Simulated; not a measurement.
## Is this Al5Ni3Pd2 structure stable?

It was reached by relaxing an invented guess, and it needn't be the stable form of this composition.

All numbers below come from an electronic-structure code, DFT PBE, scalar-relativistic, plane waves, PAW. Cutoff 420 eV, Γ-centred 14×14×4 mesh (10-atom cell), Gaussian smearing of 0.10 eV, no spin polarisation.

Space group P4/mmm (No. 123). a = 2.944 Å, b = 2.944 Å, c = 15.111 Å, α = 90.00°, β = 90.00°, γ = 90.00°
```tsv
atom	site	symmetry	x	y	z
Al	2g	4mm	0.0000	0.0000	0.7810
Al	1a	4/mmm	0.0000	0.0000	0.0000
Al	2g	4mm	0.0000	0.0000	0.4061
Ni	2h	4mm	0.5000	0.5000	0.3126
Ni	1d	4/mmm	0.5000	0.5000	0.5000
Pd	2h	4mm	0.5000	0.5000	0.8906
```

The zero of energy is the elements' standard structures at the same level; no fitted shifts are applied.

**Question.** These tests were run: energy against the elements; random kick, then relaxation without symmetry; phonons at Γ; elastic tensor. What do they show?

**Answer.**

| test | result |
| --- | --- |
| energy against the elements | −0.73 eV/atom |
| random kick, then relaxation without symmetry | returns |
| phonons at Γ | lowest optical mode 73 cm⁻¹ |
| elastic tensor | least eigenvalue 54 GPa |

It fails none of these tests. Other phases of the system weren't compared here, so this isn't yet thermodynamic stability. Phonons away from Γ weren't computed.

Trial moments died out on the coarse mesh, so the last step has no spin; another magnetic start might hold. The kick test ran on a coarse mesh. The run for the phonons used a 14×14×4 k mesh and Fermi–Dirac smearing of 0.15 eV. The run for the elastic tensor used a 14×14×4 k mesh and Fermi–Dirac smearing of 0.15 eV.

Wall time of the runs, where recorded: PBE single point (10 atoms), 19 s; PBE cell relaxation (2 runs, 10 atoms), 80 s to 3.7 min each; PBE phonon run, 23 min; PBE elastic-constant run (10 atoms), 30 min. They ran on 4 threads of Intel Xeon at 2.5 GHz (Skylake/Cascade Lake). Launch command: `dft run input.yaml --threads 4 --pin off --max-ram 8192MiB --backend cpu --events-out ev --progress --plain --runs-dir out`. Each time covers all that its run computed. The hosts were shared with other jobs. The program was a development build.
